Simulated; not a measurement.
**zincblende-structured TiO**

Method: PBE+U (U_eff = 3 eV on Ti 3d), scalar-relativistic; collinear spin; PAW, 420 eV, 10×10×10 k-mesh, Gaussian smearing of 0.05 eV. The datasets are the program's generated set soft_2.

```
CELL_PARAMETERS angstrom
0.00000 2.40461 2.40461
2.40461 0.00000 2.40461
2.40461 2.40461 0.00000
ATOMIC_POSITIONS crystal
Ti 0.00000 0.00000 0.00000
O 0.25000 0.25000 0.25000
```

This is a trial structure; measured cells of the compound in the Crystallography Open Database are in space groups C2/m, P-6m2.

The geometry is fixed. Moments are started on Ti in several ways. q is the propagation vector of an order in a doubled cell, in units of this cell's reciprocal vectors; doubled cells take an equivalent mesh or are counted from a ferromagnetic run in the same cell, unless said otherwise. Energies count from the first row, the state in which the cell was relaxed.

The starts:
- ferromagnetic
- no spin polarisation
- antiparallel, q = (0, 0, 1/2)
- antiparallel, q = (0, 1/2, 1/2)
- small parallel moments

Which start ends lowest, and how far above it lies the solution without spin polarisation?

Lowest: small parallel moments, though «ferromagnetic» lies within 4.2 meV/atom, too near to part. Without spin polarisation the energy is 235 meV/atom higher.

| start | largest typed moment (μB) | ΔE (meV/atom) | gap on the mesh (eV) | P (GPa) | final spin moments (μB) |
| --- | --- | --- | --- | --- | --- |
| ferromagnetic | 1.24* | 0.0 | metal | 0.0 | Ti 1.12 |
| no spin polarisation | 0.00 | 230.8 | metal | -11.3 | none |
| antiparallel, q = (0, 0, 1/2) | 2.00* | 14.3 | metal | -1.7 | Ti 0.92, -0.92 |
| antiparallel, q = (0, 1/2, 1/2) | 2.00* | 44.2 | metal | -3.7 | Ti 0.76, -0.82 |
| small parallel moments | 0.50* | -4.2 | metal | -0.2 | Ti 1.10 |

A star marks runs that didn't start from the typed moments alone: they went on from the state of an earlier run.

These starts ended with a net moment, so they aren't compensated antiferromagnets: antiparallel, q = (0, 1/2, 1/2).

The small parallel start ended with the moments of the first row but 4.2 meV/atom lower, so it is another state of the same ferromagnet.

The program noted a lower state or an instability beside: antiparallel, q = (0, 0, 1/2); antiparallel, q = (0, 1/2, 1/2). The lower rows of the table may be what it saw.

The atoms aren't at rest in: antiparallel, q = (0, 0, 1/2) (forces up to 0.33 eV/Å), so relaxing would lower that row.

Without spin polarisation the pressure is 11.1 GPa lower than in the lowest state, so the magnetic solution wants the larger cell.

Only orders that fit these small cells were tried, so the real crystal's order may be another.

Open d and f shells can converge to several self-consistent states; each row is the one that its run reached. The order of the orbitals lowers the symmetry, along an axis that is one of several equivalent ones. Site moments are of spin, integrated over atomic spheres.

Timing: 6 of the runs behind this (inputs of 2 to 4 atoms) needed 1.9 to 64 s of wall time each (median 20 s), on 2 threads of Arm Neoverse V1. Launch command: `dft run input.yaml --threads 2 --pin off --max-ram 2662MiB --backend cpu --events-out ev --progress --plain --runs-dir out`. The hosts were shared, and the program was a development build.
